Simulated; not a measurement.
## Equation of state of copper, simple cubic

Theory: DFT, revPBE, plane waves (420 eV) with PAW, scalar-relativistic. The PAW files were generated under PBE, with cores re-solved for the functional.

The cell is scaled uniformly from the relaxed one, with fractional coordinates and shape fixed. Energies are extrapolated to zero smearing, pressures are those at the given smearing. Magnetic state: spin not included.

| V (Å³/atom) | E − E₀ (meV/atom) | P (GPa) |
| --- | --- | --- |
| 12.627 | 76.2 | 16.19 |
| 13.201 | 30.8 | 9.43 |
| 13.775 | 7.0 | 4.13 |
| 14.349 | 0.0 | -0.03 |
| 14.923 | 6.3 | -3.31 |
| 15.497 | 23.0 | -5.87 |
| 16.071 | 47.8 | -7.87 |

**Question.** Fit a third-order Birch-Murnaghan equation.

**Answer.** V₀ = 14.34 Å³/atom, B₀ = 92 GPa, B₀′ = 5.0.

Run times: 7 timed runs behind this (revPBE equation of state) took 0.82 to 1.4 s of wall time each (median 0.94 s), on 2 threads (processor not recorded). The program was a development build.
